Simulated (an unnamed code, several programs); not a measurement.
CsI in the h-MgO structure, relaxed with r2SCAN in the unnamed code (plane waves, PAW): it is hexagonal, P6_3/mmc (No. 194); a = 6.635 Å, c = 7.731 Å in the conventional setting, 73.70 Å³ an atom. Around Cs lie 5 I at 3.83–3.87 Å; around I lie 5 Cs at 3.83–3.87 Å. The cell was then scaled with its shape and fractional coordinates held, which makes it stiffer than a relaxed compression. The structure was generated, not taken from experiment, and needn't be the ground state; spin polarisation is off.

```tsv
V (Å³/atom)	E (meV/atom)
69.275	6.83
71.485	1.63
73.696	0.00
78.118	5.15
```

Q: Pass a cubic E = c₀ + c₁u + c₂u² + c₃u³, with u = V − 73.143 Å³, through these points.

A: c₀ = 0.10, c₁ = -0.363, c₂ = 0.321, c₃ = -0.0089 (meV and Å³).

Q: Where is the minimum, and what bulk modulus follows?

A: dE/du = 0 at u = +0.579, so V₀ = 73.72 Å³. B = V₀ d²E/dV² = 73.72 × (2c₂ + 6c₃u) = 73.72 × 0.611 = 45 meV/Å³, and 1 meV/Å³ is 0.16022 GPa: 7 GPa. A third-order Birch-Murnaghan fit to all five points gives 73.74 Å³ and 7 GPa.

Q: Predict the energy and the pressure at the withheld volume, 75.907 Å³.

A: With u = +2.764: E ≈ 1.36 meV and P = −dE/dV ≈ -0.19 GPa. The run gives 1.34 meV and, from its stress, -0.19 GPa.

Cost: 5 of the runs behind this (r2SCAN single point; inputs of 4 atoms) took 10 to 11 s of wall time each (median 11 s), on 2 threads of Arm Neoverse V2. Launch command: `dft run input.yaml --threads 2 --pin off --max-ram 2764MiB --backend cpu --events-out ev --progress --plain --runs-dir out`. The hosts were shared, and the unnamed code was a development build.
